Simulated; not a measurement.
An ordered 8-atom cell of Sc3InN4 on the wurtzite lattice (Imm2) (no longer in that coordination) at its r2SCAN geometry, run in a PAW code at 2 levels of theory. The cell comes from a prototype generator: it can be a known phase or a hypothetical one. No magnetic order is allowed.

The PBE+SOC input:
```yaml
crystal:
  lattice:
    - [5.5445388015, -1.8608495218, -0.7135297198]
    - [5.5445388015, 1.8608495218, -0.7135297198]
    - [-3.0248277665, 0.0, 5.7039033457]
  atoms:
    - { symbol: In, position: [1.031248865, 1.031248865, 0.3669317512] }
    - { symbol: Sc, position: [0.2815684375, 0.2815684375, 0.9480473967] }
    - { symbol: "N", position: [0.7728166988, 0.7728166988, 0.1057399124] }
    - { symbol: "N", position: [0.0312488235, 0.0312488235, 0.7033360524] }
    - { symbol: Sc, position: [0.5312507244, 0.5312507244, 0.8634006174] }
    - { symbol: Sc, position: [0.7809362536, 0.7809362536, 0.4474187562] }
    - { symbol: "N", position: [0.2896795221, 0.2896795221, 0.6226048983] }
    - { symbol: "N", position: [0.5312506751, 0.5312506751, 0.1925206154] }
kpoints:
  mp_grid: { grid: [8, 8, 8] }
  band_path:
    path:
      - [0.0, 0.0, 0.0]
      - [0.4999895741, 0.4999895741, 2.08518e-05]
      - [0.2915475997, 0.7084315485, 2.08518e-05]
      - [-0.2915580256, 0.2915580256, 0.0]
      - [0.3750670181, 0.3750670181, -0.7501340362]
      - [0.6249225558, 0.6249225558, -0.2498451116]
      - [-1.0e-10, 0.4999999999, -0.4999999998]
      - [0.2499947869, 0.7499947869, -0.4999895739]
      - [0.4999947869, 0.4999947869, -0.4999895739]
      - [0.338542, -0.338542, 0.0]
    npoints: 1
hamiltonian:
  xc: pbe
scf:
  occupations: { method: fixed }
  n_extra_bands: 12
magnetization:
  noncollinear: true
  spin_orbit: true
output:
  forces: true
  stress: true
  eigenvalues: true
  write_density: true
  write_potential: true
  elf: true
  volumetric_format: npy
```

Main results, then, where recorded, the levels near the gap in eV from the Fermi energy (columns number the bands from 0), one row a point of the path (Γ, X, F₀, Σ₀, Λ₀, G₀, R, W, S, X–F₀ (0.77)):
```
Crystal: 8 atoms, lattice volume = 109.668 Å³
Symmetry: 2 space group operations + 2 with time reversal
Magnetic group: BNS 8.33 (UNI 40)
```
```
Basis set: ecut = 420 eV, 2175 PW (Γ)
Bands: 78, of which v1, the nominal top of the filled ones, is band 66 counted from 1 (65 counted from 0)
k-points: 150 of 512 (time reversal used)
Free energy (F): -13553.539649 eV
Fermi energy:    10.272406 eV
--- Forces (eV/Å), atoms counted from 1 ---
  atom   1  In    -0.00681      0.00000      0.01300
  atom   2  Sc      0.00055      0.00000      0.00093
  atom   3  N     -0.11763      0.00000    -0.06492
  atom   4  N     -0.06542      0.00000      0.12332
  atom   5  Sc      0.00389      0.00000    -0.00705
  atom   6  Sc    -0.00128      0.00000    -0.00047
  atom   7  N       0.12010      0.00000      0.06105
  atom   8  N       0.06663      0.00000    -0.12591
--- Stress (GPa, compression-positive) ---
        2.478978       0.000000       0.116282
        0.000000       2.205229       0.000000
        0.116282       0.000000       2.312976
  P = ⅓ Tr σ = 2.3324 GPa (23.324 kbar)
```
```tsv
band_56	band_57	band_58	band_59	band_60	band_61	band_62	band_63	band_64	band_65	band_66	band_67	band_68	band_69	band_70	band_71
-2.079	-2.079	-1.734	-1.734	-1.499	-1.499	-1.263	-1.263	0.000	0.000	1.704	1.704	2.997	2.997	3.042	3.042
-2.143	-2.143	-2.046	-2.046	-1.618	-1.618	-1.304	-1.304	-0.846	-0.846	2.391	2.391	2.505	2.505	3.017	3.017
-2.135	-2.132	-1.906	-1.896	-1.236	-1.229	-1.186	-1.184	-0.809	-0.805	1.610	1.613	2.095	2.096	3.317	3.331
-2.135	-2.132	-1.906	-1.896	-1.236	-1.229	-1.186	-1.184	-0.809	-0.805	1.610	1.613	2.095	2.096	3.317	3.331
-2.020	-2.020	-1.874	-1.874	-1.591	-1.591	-1.114	-1.114	-0.944	-0.944	2.463	2.463	2.680	2.680	3.315	3.315
-2.020	-2.020	-1.874	-1.874	-1.591	-1.591	-1.114	-1.114	-0.944	-0.944	2.463	2.463	2.680	2.680	3.315	3.315
-1.834	-1.834	-1.814	-1.814	-1.297	-1.297	-1.046	-1.046	-0.787	-0.787	2.498	2.498	2.557	2.557	3.033	3.033
-2.002	-1.995	-1.620	-1.615	-1.238	-1.237	-1.010	-1.007	-0.616	-0.602	2.544	2.550	2.901	2.909	2.918	2.919
-2.036	-2.036	-1.932	-1.932	-1.590	-1.590	-1.180	-1.180	-0.672	-0.672	2.713	2.713	2.916	2.916	3.454	3.454
-2.115	-2.106	-2.103	-2.094	-1.296	-1.288	-1.252	-1.249	-0.799	-0.795	1.500	1.503	2.031	2.035	3.647	3.658
```

PBE+SOC gives an indirect gap of 1.50 eV, from Γ to X–F₀ (0.77 of the way from X); the least direct gap is 1.70 eV at Γ.

Q: Another run on the same cell gave
```
Basis set: ecut = 420 eV, 2175 PW (Γ)
Bands: 39, of which v1, the nominal top of the filled ones, is band 33 counted from 1 (32 counted from 0)
k-points: 24 of 64 (time reversal used)
hybrid outer 1: dexx = +8.931e-2 eV, tail = 1.48e-4 eV
hybrid outer 2: dexx = +1.528e-5 eV, tail = 6.38e-8 eV, Δε = 5.93e-3 eV, ΔF = 8.44e-3 eV/Å
Free energy (F): -13556.466438 eV
Fermi energy:    9.310685 eV
--- Forces (eV/Å), atoms counted from 1 ---
  atom   1  In    -0.00220      0.00000      0.00435
  atom   2  Sc    -0.00231      0.00000    -0.00297
  atom   3  N       0.00215      0.00000      0.00318
  atom   4  N       0.02547      0.00000    -0.04809
  atom   5  Sc      0.00547      0.00000    -0.01001
  atom   6  Sc      0.00351      0.00000    -0.00032
  atom   7  N     -0.00342      0.00000      0.00011
  atom   8  N     -0.02871      0.00000      0.05382
--- Stress (GPa, compression-positive) ---
       -1.302567       0.000000      -0.117303
        0.000000      -1.007771       0.000000
       -0.117303       0.000000      -1.153014
  P = ⅓ Tr σ = -1.1545 GPa (-11.545 kbar)
```
```tsv
band_28	band_29	band_30	band_31	band_32	band_33	band_34	band_35
-2.220	-1.868	-1.719	-1.392	0.000	3.414	4.984	5.165
-2.346	-2.249	-1.818	-1.523	-0.926	4.365	4.452	4.968
-2.408	-2.145	-1.489	-1.279	-0.920	3.480	3.949	5.278
-2.408	-2.145	-1.489	-1.279	-0.920	3.480	3.949	5.278
-2.203	-2.111	-1.771	-1.279	-1.021	4.536	4.575	5.360
-2.203	-2.111	-1.771	-1.279	-1.021	4.536	4.575	5.360
-2.118	-2.060	-1.414	-1.252	-0.857	4.441	4.562	4.975
-2.311	-1.843	-1.385	-1.149	-0.628	4.443	4.830	4.976
-2.293	-2.146	-1.736	-1.278	-0.696	4.634	5.045	5.490
-2.389	-2.363	-1.558	-1.349	-0.921	3.354	3.887	5.704
```
Which level of theory and mesh gave it?

A: It is PBE0, judged by the exchange loop and the size of the gap (a near hybrid could fit too), on 4×4×4; the blocks that differ from the first input, but for the band path:
```yaml
kpoints:
  mp_grid: { grid: [4, 4, 4] }
hamiltonian:
  xc: pbe0
scf:
  occupations: { method: fixed }
  n_extra_bands: 6
```
(magnetization left out)
The PBE0 gap is indirect, 3.35 eV (Γ to X–F₀ (0.77 of the way from X)), below the direct gap of 3.41 eV at Γ. The mean pressure at these positions is -1.2 GPa, compression counted positive. The stress of a hybrid is loosely converged here.

Small level splittings and stresses of the hybrids carry the error of their coarser meshes.

Totals of different functionals, or with and without spin-orbit coupling, can't be compared.

Only the levels marked +SOC include spin-orbit coupling.

Run times: 5 timed runs behind this (inputs of 8 atoms) needed 19 s to 2.6 min of wall time each (median 64 s), on 4 threads of Arm Neoverse V2. Of these: PBE band structure, 19 s; r2SCAN relaxation, 56 s; PBE relaxation, 64 s; PBE0 single point, 2.1 min. Launch command: `dft run input.yaml --threads 4 --pin off --max-ram 6451MiB --backend cpu --events-out ev --progress --plain --runs-dir out`. This isn't a like-for-like benchmark. The hosts were shared, and the program was a development build.
